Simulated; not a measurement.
The calculation used DFT PBE, scalar-relativistic, plane waves, PAW. All cells share a 420 eV cutoff and Γ-centred k meshes spaced about 0.3 Å⁻¹ or finer (0.25 for metals, 2π included). No spin polarisation.

These are static total energies at zero pressure.

Two forms of KZnI₃ were relaxed alike.

A.

```
K Zn I
1.0
     4.06282    2.34567    6.46918
    -4.06282    2.34567    6.46918
     0.00000   -4.69134    6.46918
K Zn I
2 2 6
Direct
  0.25000 0.25000 0.25000
  0.75000 0.75000 0.75000
  0.00000 0.00000 0.00000
  0.50000 0.50000 0.50000
  0.81890 0.68110 0.25000
  0.25000 0.81890 0.68110
  0.68110 0.25000 0.81890
  0.18110 0.31890 0.75000
  0.75000 0.18110 0.31890
  0.31890 0.75000 0.18110
```

B.

```
K Zn I
1.0
     5.49841    0.00000    0.00000
     0.00000    5.49841    0.00000
     0.00000    0.00000    7.12902
K Zn I
1 1 3
Direct
  0.00000 0.00000 0.92663
  0.50000 0.50000 0.69624
  0.50000 0.50000 0.06049
  0.00000 0.50000 0.57927
  0.50000 0.00000 0.57927
```

Question: Which is lower in energy, and by how much?

Answer: B is lower, by 7 meV/atom. A has space group R-3c (No. 167), 37.0 Å³/atom and a gap of 0.66 eV on its mesh; B has space group P4mm (No. 99), 43.1 Å³/atom and no gap. Counting I atoms around K and Zn (those within 1.25 times the shortest such distance or 1.15 times the sum of covalent radii; a plus sign parts nearer from farther groups), A has K 3+6, Zn 6 and B has K 8, Zn 1+4. Both come from trial cells of a structure search, whose lowest cell (R3, 53.2 Å³/atom) lies 106 meV/atom below the lower of the two.

Weakly bound directions are ill-defined at this level, which has no dispersion term (P4mm), and this can change margins and order among such cells. These runs have no spin–orbit coupling, which can matter for I. Kohn–Sham gaps at this level usually fall short of measured ones. The missing spin–orbit coupling can work the other way here. The zero gap of P4mm may come from the functional, which often closes small gaps. Cells relaxed within their symmetry can be saddle points. Some types were kept out of the candidates beforehand, so the set may lack a known form.

Run times: 3 of the runs behind this (PBE cell relaxation; inputs of 5 to 10 atoms) took 75 s to 9.2 min of wall time each, on one thread of Arm Neoverse V2. Launch command: `dft run input.yaml --threads 1 --pin off --max-ram 2560MiB --backend cpu --events-out ev --progress --plain --runs-dir out`. The hosts were shared, and the program was a development build.
